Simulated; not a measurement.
This guess for Be₂Fe is about to be relaxed.

```
Be Fe
1.0
     0.00000    2.27404    2.27404
     2.27404    0.00000    2.27404
     2.27404    2.27404    0.00000
Be Fe
2 1
Direct
  0.25000 0.25000 0.25000
  0.75000 0.75000 0.75000
  0.00000 0.00000 0.00000
```

Computed with an electronic-structure code, DFT PBE, scalar-relativistic, plane waves, PAW. Cutoff 420 eV, Gaussian smearing, Γ-centred meshes. Cell and atoms relax first on a coarse mesh and then on a finer one. In between, the cell is made exact in the group found at 0.06 Å. In metals the finer mesh still leaves noise of several meV/atom or more. The steps can't lower the symmetry of their start. Collinear spin, starting moments Fe 4.0 μB.

A guess keeps its type if space group and coordination stay and the shape of the cell changes little (axis ratios within about 15 %, angles within 6°); the volume may change.

Task: Will the relaxed cell still be of the starting type?

Result: It keeps its type: symmetry leaves only the cell edge free. The symmetry stays Fm-3m (No. 225). The end has the fluorite type. The volume per atom grows by 41.1 %, from 7.8 to 11.1 Å³. The shortest distance goes from 1.97 Å (Be–Fe) to 2.21 Å (Be–Fe). Counting neighbours within 15 % of an atom's shortest distance, the start has Be 4, Fe 8 and the end Be 4, Fe 8.

The last run used collinear spin, a 16×16×16 mesh for its 3-atom cell and Gaussian smearing of 0.10 eV. Another magnetic order may lie lower. A structure relaxed within its symmetry needn't be a true minimum.

Wall times with 3 atoms in the input, where recorded: PBE single point, 2 s; PBE cell relaxation (2 runs), 13 to 45 s each. They ran on one thread of Arm Neoverse V1. Launch command: `dft run input.yaml --threads 1 --pin off --max-ram 2048MiB --backend cpu --events-out ev --progress --plain --runs-dir out`. This isn't a like-for-like benchmark. The hosts were shared with other jobs. The program was a development build.
